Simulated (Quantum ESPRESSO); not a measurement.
# TcTe2 (C2/m) in Quantum ESPRESSO: further runs, part 2 of 2

Quantum ESPRESSO 7.5. Earlier steps stand in the parts before.

## (3) Projected density of states, LDA+U, collinear spin, antiferromagnetic start, moments held on the sites

Input file pw.in:

```
&CONTROL
  calculation = 'scf'
  prefix = 'pwscf'
  outdir = './tmp'
  pseudo_dir = './pseudo'
  tprnfor = .true.
  disk_io = 'low'
/
&SYSTEM
  ibrav = 0
  nat = 6
  ntyp = 4
  ecutwfc = 45
  ecutrho = 360
  nbnd = 40
  occupations = 'smearing'
  smearing = 'gaussian'
  degauss = 0.00367493
  nspin = 2
  starting_magnetization(1) = 45
  starting_magnetization(2) = 0
  starting_magnetization(3) = -45
  starting_magnetization(4) = -0
  nosym = .true.
  constrained_magnetization = 'atomic'
  lambda = 0.1
/
&ELECTRONS
  conv_thr = 1.5d-06
  electron_maxstep = 100
  mixing_beta = 0.3
  mixing_ndim = 12
  startingpot = 'file'
  mixing_fixed_ns = 8
/
ATOMIC_SPECIES
Tc1   97.9072 tc_lda_v1.uspp.F.UPF
Te1  127.6000 te_lda_v1.uspp.F.UPF
Tc2   97.9072 tc_lda_v1.uspp.F.UPF
Te2  127.6000 te_lda_v1.uspp.F.UPF
CELL_PARAMETERS angstrom
   3.5446395800   -2.1729345700    0.0000000000
   7.0892791600    4.3458691400    0.0000000000
  -0.0034897400    0.0000000000    4.9986851200
ATOMIC_POSITIONS crystal
Tc1    0.0000000000    0.0000000000    0.0000000000
Te1    0.6879000000    0.3439500000    0.2889000000
Te1    0.3121000000    0.1560500000    0.7111000000
Tc2    0.0000000000    0.5000000000    0.0000000000
Te2    0.6879000000    0.8439500000    0.2889000000
Te2    0.3121000000    0.6560500000    0.7111000000
K_POINTS automatic
2 1 2 0 0 0
HUBBARD {ortho-atomic}
U Tc1-4d 1.0
U Tc2-4d 1.0
```

Input file nscf.in:

```
&CONTROL
  calculation = 'nscf'
  prefix = 'pwscf'
  outdir = './tmp'
  pseudo_dir = './pseudo'
  disk_io = 'low'
/
&SYSTEM
  ibrav = 0
  nat = 6
  ntyp = 4
  ecutwfc = 45
  ecutrho = 360
  nbnd = 40
  occupations = 'tetrahedra_opt'
  nspin = 2
  starting_magnetization(1) = 45
  starting_magnetization(2) = 0
  starting_magnetization(3) = -45
  starting_magnetization(4) = -0
  nosym = .true.
  constrained_magnetization = 'atomic'
  lambda = 0.1
/
&ELECTRONS
  conv_thr = 1d-08
  electron_maxstep = 100
  mixing_beta = 0.3
  mixing_ndim = 12
  startingpot = 'file'
  mixing_fixed_ns = 8
/
ATOMIC_SPECIES
Tc1   97.9072 tc_lda_v1.uspp.F.UPF
Te1  127.6000 te_lda_v1.uspp.F.UPF
Tc2   97.9072 tc_lda_v1.uspp.F.UPF
Te2  127.6000 te_lda_v1.uspp.F.UPF
CELL_PARAMETERS angstrom
   3.5446395800   -2.1729345700    0.0000000000
   7.0892791600    4.3458691400    0.0000000000
  -0.0034897400    0.0000000000    4.9986851200
ATOMIC_POSITIONS crystal
Tc1    0.0000000000    0.0000000000    0.0000000000
Te1    0.6879000000    0.3439500000    0.2889000000
Te1    0.3121000000    0.1560500000    0.7111000000
Tc2    0.0000000000    0.5000000000    0.0000000000
Te2    0.6879000000    0.8439500000    0.2889000000
Te2    0.3121000000    0.6560500000    0.7111000000
K_POINTS automatic
3 2 3 0 0 0
HUBBARD {ortho-atomic}
U Tc1-4d 1.0
U Tc2-4d 1.0
```

Input file projwfc.in:

```
&PROJWFC
  prefix = 'pwscf'
  outdir = './tmp'
  filpdos = 'p'
  Emin = -5
  Emax = 20
  DeltaE = 0.05
/
```

Input file start.in:

```
&CONTROL
  calculation = 'scf'
  prefix = 'pwscf'
  outdir = './tmp'
  pseudo_dir = './pseudo'
  disk_io = 'nowf'
/
&SYSTEM
  ibrav = 0
  nat = 6
  ntyp = 4
  ecutwfc = 45
  ecutrho = 360
  nbnd = 40
  occupations = 'smearing'
  smearing = 'gaussian'
  degauss = 0.00367493
  nspin = 2
  starting_magnetization(1) = 0.2
  starting_magnetization(2) = 0
  starting_magnetization(3) = -0.2
  starting_magnetization(4) = -0
  nosym = .true.
/
&ELECTRONS
  conv_thr = 1.5d-06
  electron_maxstep = 1
  mixing_beta = 0.3
  mixing_ndim = 12
  scf_must_converge = .false.
/
ATOMIC_SPECIES
Tc1   97.9072 tc_lda_v1.uspp.F.UPF
Te1  127.6000 te_lda_v1.uspp.F.UPF
Tc2   97.9072 tc_lda_v1.uspp.F.UPF
Te2  127.6000 te_lda_v1.uspp.F.UPF
CELL_PARAMETERS angstrom
   3.5446395800   -2.1729345700    0.0000000000
   7.0892791600    4.3458691400    0.0000000000
  -0.0034897400    0.0000000000    4.9986851200
ATOMIC_POSITIONS crystal
Tc1    0.0000000000    0.0000000000    0.0000000000
Te1    0.6879000000    0.3439500000    0.2889000000
Te1    0.3121000000    0.1560500000    0.7111000000
Tc2    0.0000000000    0.5000000000    0.0000000000
Te2    0.6879000000    0.8439500000    0.2889000000
Te2    0.3121000000    0.6560500000    0.7111000000
K_POINTS automatic
2 1 2 0 0 0
HUBBARD {ortho-atomic}
U Tc1-4d 1.0
U Tc2-4d 1.0
```

Input file occup.txt:

```
 0.4199  0.2267  0.2202 -0.3273  0.1913
 0.2267  0.1598 -0.0050 -0.2876  0.0118
 0.2202 -0.0050  0.5255  0.1955  0.4033
-0.3273 -0.2876  0.1955  0.5839  0.1221
 0.1913  0.0118  0.4033  0.1221  0.3110
 0.0188  0.0550  0.0512 -0.0676 -0.0909
 0.0550  0.1606  0.1495 -0.1974 -0.2654
 0.0512  0.1495  0.1393 -0.1839 -0.2471
-0.0676 -0.1974 -0.1839  0.2428  0.3263
-0.0909 -0.2654 -0.2471  0.3263  0.4385
 0.0000  0.0000  0.0000  0.0000  0.0000
 0.0000  0.0000  0.0000  0.0000  0.0000
 0.0000  0.0000  0.0000  0.0000  0.0000
 0.0000  0.0000  0.0000  0.0000  0.0000
 0.0000  0.0000  0.0000  0.0000  0.0000
 0.0000  0.0000  0.0000  0.0000  0.0000
 0.0000  0.0000  0.0000  0.0000  0.0000
 0.0000  0.0000  0.0000  0.0000  0.0000
 0.0000  0.0000  0.0000  0.0000  0.0000
 0.0000  0.0000  0.0000  0.0000  0.0000
 0.0000  0.0000  0.0000  0.0000  0.0000
 0.0000  0.0000  0.0000  0.0000  0.0000
 0.0000  0.0000  0.0000  0.0000  0.0000
 0.0000  0.0000  0.0000  0.0000  0.0000
 0.0000  0.0000  0.0000  0.0000  0.0000
 0.0000  0.0000  0.0000  0.0000  0.0000
 0.0000  0.0000  0.0000  0.0000  0.0000
 0.0000  0.0000  0.0000  0.0000  0.0000
 0.0000  0.0000  0.0000  0.0000  0.0000
 0.0000  0.0000  0.0000  0.0000  0.0000
 0.0000  0.0000  0.0000  0.0000  0.0000
 0.0000  0.0000  0.0000  0.0000  0.0000
 0.0000  0.0000  0.0000  0.0000  0.0000
 0.0000  0.0000  0.0000  0.0000  0.0000
 0.0000  0.0000  0.0000  0.0000  0.0000
 0.7924  0.0160 -0.3039  0.2210  0.1517
 0.0160  0.8460 -0.1637 -0.3150  0.0635
-0.3039 -0.1637  0.3257 -0.0413  0.3143
 0.2210 -0.3150 -0.0413  0.1837 -0.0148
 0.1517  0.0635  0.3143 -0.0148  0.8521
 0.0000  0.0000  0.0000  0.0000  0.0000
 0.0000  0.0000  0.0000  0.0000  0.0000
 0.0000  0.0000  0.0000  0.0000  0.0000
 0.0000  0.0000  0.0000  0.0000  0.0000
 0.0000  0.0000  0.0000  0.0000  0.0000
 0.0000  0.0000  0.0000  0.0000  0.0000
 0.0000  0.0000  0.0000  0.0000  0.0000
 0.0000  0.0000  0.0000  0.0000  0.0000
 0.0000  0.0000  0.0000  0.0000  0.0000
 0.0000  0.0000  0.0000  0.0000  0.0000
 0.0000  0.0000  0.0000  0.0000  0.0000
 0.0000  0.0000  0.0000  0.0000  0.0000
 0.0000  0.0000  0.0000  0.0000  0.0000
 0.0000  0.0000  0.0000  0.0000  0.0000
 0.0000  0.0000  0.0000  0.0000  0.0000
 0.0000  0.0000  0.0000  0.0000  0.0000
 0.0000  0.0000  0.0000  0.0000  0.0000
 0.0000  0.0000  0.0000  0.0000  0.0000
 0.0000  0.0000  0.0000  0.0000  0.0000
 0.0000  0.0000  0.0000  0.0000  0.0000
```

Potentials or basis: GBRV 1.5 LDA.

Run with:

```
$ OMP_NUM_THREADS=1 pw.x -in start.in > start.out
$ cp occup.txt tmp/pwscf.save/occup.txt
$ OMP_NUM_THREADS=1 pw.x -in pw.in > pw.out
$ OMP_NUM_THREADS=1 pw.x -in nscf.in > nscf.out
$ OMP_NUM_THREADS=1 projwfc.x -in projwfc.in > projwfc.out
```

Wall time 5.5 min (1 thread of Arm Neoverse V1, shared host); peak memory 0.5 GiB.

The run converged. Its results:

- Free energy: -6183.6406 eV
- Largest force: 0.933 eV/Å
- Band gap on the k mesh: none (metal or under the smearing width)
- Net moment: 0.00 μB per cell
- Absolute moment: 6.90 μB per cell
- Site moments: Tc +2.69, -2.68; Te +0.02, -0.02 μB
- Valence electrons inside the program's atomic spheres: Tc 12.55; Te 3.01
- Loewdin charges: Tc -0.79, -0.77; Te +0.45 e
- Energy of the constraint: 0.273 eV

Forces in eV/Å, atoms in the order of the input:
```
Tc   0.000  0.000  0.000
Te   0.293  0.009 -0.886
Te  -0.291 -0.008  0.885
Tc   0.000  0.000  0.000
Te   0.291  0.008 -0.885
Te  -0.293 -0.009  0.886
```

Levels at points of the mesh, in eV from the Fermi level:
Spin up:
```csv
k point,band 24,band 25,band 26,band 27,band 28,band 29,band 30,band 31
"(0.00, 0.00, 0.00)",-2.05,-0.44,-0.35,0.15,0.20,0.49,1.16,1.16
"(0.00, 0.00, -0.50)",-1.29,-1.16,-0.98,-0.10,0.20,0.54,0.79,1.36
"(-0.50, 0.00, 0.00)",-2.11,-1.81,-1.79,-1.15,-0.23,0.10,0.97,1.26
"(-0.50, 0.00, -0.50)",-1.60,-1.27,-1.03,-0.43,0.25,0.45,1.04,1.04
```
Spin down:
```tsv
k point	band 23	band 24	band 25	band 26	band 27	band 28	band 29	band 30	band 31	band 32
(0.00, 0.00, 0.00)	-2.05	-2.05	-0.44	-0.35	0.15	0.20	0.49	1.16	1.16	1.87
(0.00, 0.00, -0.50)	-1.81	-1.29	-1.15	-0.98	-0.10	0.20	0.54	0.79	1.36	2.34
(-0.50, 0.00, 0.00)	-2.91	-2.11	-1.81	-1.79	-1.15	-0.23	0.10	0.97	1.26	1.92
(-0.50, 0.00, -0.50)	-1.81	-1.60	-1.27	-1.03	-0.43	0.25	0.45	1.04	1.05	1.87
```

States per cell in windows of 0.5 eV (zero at the Fermi level; states under -8 eV left out):
| from (eV) | up | down | Tc1#1 d wfc3 | Tc2#4 d wfc3 | Te2#6 p wfc2 | Te1#2 p wfc2 | Te1#3 p wfc2 | Te2#5 p wfc2 |
| --- | --- | --- | --- | --- | --- | --- | --- | --- |
| -8.0 | 0.00 | 0.00 | 0.00 | 0.00 | 0.00 | 0.00 | 0.00 | 0.00 |
| -7.5 | 0.00 | 0.00 | 0.00 | 0.00 | 0.00 | 0.00 | 0.00 | 0.00 |
| -7.0 | 0.00 | 0.00 | 0.00 | 0.00 | 0.00 | 0.00 | 0.00 | 0.00 |
| -6.5 | 0.00 | 0.00 | 0.00 | 0.00 | 0.00 | 0.00 | 0.00 | 0.00 |
| -6.0 | 0.40 | 0.39 | 0.08 | 0.07 | 0.13 | 0.13 | 0.13 | 0.13 |
| -5.5 | 1.50 | 1.51 | 0.30 | 0.30 | 0.48 | 0.48 | 0.49 | 0.49 |
| -5.0 | 1.62 | 1.62 | 0.58 | 0.57 | 0.44 | 0.44 | 0.44 | 0.44 |
| -4.5 | 1.46 | 1.46 | 0.55 | 0.55 | 0.38 | 0.38 | 0.38 | 0.38 |
| -4.0 | 0.89 | 0.89 | 0.47 | 0.46 | 0.18 | 0.18 | 0.18 | 0.18 |
| -3.5 | 1.93 | 1.89 | 1.15 | 1.14 | 0.30 | 0.30 | 0.30 | 0.30 |
| -3.0 | 1.67 | 1.67 | 0.81 | 0.81 | 0.33 | 0.33 | 0.33 | 0.33 |
| -2.5 | 1.31 | 1.31 | 0.52 | 0.52 | 0.31 | 0.31 | 0.31 | 0.31 |
| -2.0 | 1.16 | 1.16 | 0.31 | 0.33 | 0.33 | 0.33 | 0.33 | 0.33 |
| -1.5 | 1.22 | 1.22 | 0.26 | 0.26 | 0.37 | 0.37 | 0.37 | 0.37 |
| -1.0 | 1.23 | 1.23 | 0.30 | 0.30 | 0.36 | 0.36 | 0.36 | 0.36 |
| -0.5 | 0.67 | 0.67 | 0.27 | 0.27 | 0.15 | 0.15 | 0.15 | 0.15 |
| 0.0 | 0.95 | 0.95 | 0.56 | 0.55 | 0.13 | 0.13 | 0.13 | 0.13 |
| 0.5 | 1.52 | 1.52 | 1.03 | 1.02 | 0.17 | 0.17 | 0.17 | 0.17 |
| 1.0 | 1.14 | 1.13 | 0.72 | 0.73 | 0.14 | 0.14 | 0.14 | 0.14 |
| 1.5 | 1.11 | 1.09 | 0.53 | 0.54 | 0.21 | 0.21 | 0.21 | 0.21 |
| 2.0 | 0.40 | 0.40 | 0.15 | 0.15 | 0.10 | 0.10 | 0.10 | 0.10 |
| 2.5 | 0.79 | 0.79 | 0.40 | 0.40 | 0.13 | 0.13 | 0.13 | 0.13 |
| 3.0 | 0.80 | 0.80 | 0.33 | 0.33 | 0.17 | 0.17 | 0.16 | 0.16 |
| 3.5 | 0.41 | 0.39 | 0.15 | 0.16 | 0.09 | 0.09 | 0.09 | 0.09 |
| 4.0 | 0.69 | 0.69 | 0.04 | 0.04 | 0.06 | 0.06 | 0.06 | 0.06 |
| 4.5 | 0.76 | 0.76 | 0.04 | 0.04 | 0.06 | 0.06 | 0.06 | 0.06 |
| 5.0 | 0.87 | 0.87 | 0.03 | 0.03 | 0.07 | 0.07 | 0.07 | 0.07 |
| 5.5 | 0.81 | 0.82 | 0.05 | 0.05 | 0.06 | 0.06 | 0.06 | 0.06 |
| 6.0 | 0.91 | 0.91 | 0.04 | 0.04 | 0.07 | 0.07 | 0.07 | 0.07 |
| 6.5 | 1.08 | 1.08 | 0.03 | 0.03 | 0.07 | 0.07 | 0.07 | 0.07 |

Eigenvalues of the final occupation matrices:
```tsv
site	spin	trace	eigenvalues
Tc1 1 4d	1	4.49	0.71 0.87 0.96 0.97 0.98
Tc1 1 4d	2	1.31	0.05 0.10 0.30 0.39 0.47
Tc2 4 4d	1	1.31	0.05 0.10 0.30 0.39 0.47
Tc2 4 4d	2	4.49	0.71 0.87 0.96 0.97 0.98
```

Caveat: the k mesh is coarse (spacing up to 0.85 Å⁻¹), so the values aren't converged; the U is typed as a test and isn't derived for this compound.
